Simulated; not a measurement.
**Energy, volume and coordination in Sn2Ge**

Method: DFT PBE, scalar-relativistic, plane waves, PAW. All cells share a 420 eV cutoff and Γ-centred k meshes spaced about 0.3 Å⁻¹ or finer (0.25 for metals, 2π included). No spin polarisation.

Temperature and zero-point effects are left out. Rows are sorted by volume; energies count from the lowest form computed. Coordination counts Ge atoms around Sn (those within 1.25 times the shortest such distance or 1.15 times the sum of covalent radii; a plus sign parts nearer from farther groups; the shortest distance is added where it is long for a bond; a slash parts the counts of unlike sites).

```
row                             form    source  atoms         coordination  V (Å³/atom)  gap on mesh (eV)  ΔE (meV/atom)
  1                         I4_1/amd  invented      6                 Sn 3         25.3                 0              ?
  2  anti-cadmium iodide type, P-3m1  invented      3                 Sn 3         26.3                 0             78
  3                           P4/mmm  invented      3                 Sn 1         26.7                 0            175
  4                            P-3m1  invented      6  Sn 3/3+3 from 4.5 Å         32.3                 0              0
  5                         I4_1/amd  invented      6                 Sn 2         32.3                 0              4
  6                            P-3m1  invented      6  Sn 1/3+3 from 4.6 Å         32.6                 0             51
```

The cell of row 1:

```cif
data_structure
_symmetry_space_group_name_H-M 'I4_1/amd:1'
_symmetry_Int_Tables_number 141
_cell_length_a 5.6461
_cell_length_b 5.6461
_cell_length_c 9.5207
_cell_angle_alpha 90.000
_cell_angle_beta 90.000
_cell_angle_gamma 90.000
_cell_volume 303.50
loop_
_atom_site_label
_atom_site_type_symbol
_atom_site_symmetry_multiplicity
_atom_site_Wyckoff_symbol
_atom_site_fract_x
_atom_site_fract_y
_atom_site_fract_z
_atom_site_occupancy
Sn1 Sn 8 e 0.50000 0.00000 0.43634 1
Ge1 Ge 4 a 0.00000 0.00000 0.00000 1
```

Task: How far above the lowest form does the open row lie?

Result: 76 meV/atom, which puts it above row 6 and level, within the accuracy, with row 2. Counting Ge atoms around Sn, row 1 has Sn 3 and the lowest form (row 4) has Sn 3/3+3 from 4.5 Å.

An observed structure of this formula, if there is one, may be missing.

For metals, differences of a few meV/atom aren't resolved. The zero gap of P-3m1 at 32.3 Å³/atom, I4_1/amd at 32.3 Å³/atom, P-3m1 at 32.6 Å³/atom may come from the functional, which often closes small gaps. Cells relaxed within their symmetry can be saddle points. Some candidate types were left out of the draw beforehand, so a known form may be missing.

Wall time of the runs, where recorded: PBE cell relaxation (12 runs, 3 to 6 atoms), 19 s to 5.4 min each on one thread; PBE phonon run, 14 min on 3 threads. They ran on Intel Xeon at 2.7 GHz. Launch command of the longest: `dft run input.yaml --threads 3 --pin off --max-ram 7680MiB --backend cpu --events-out ev --progress --plain --runs-dir out`. This isn't a like-for-like benchmark. The hosts were shared, and the program was a development build.
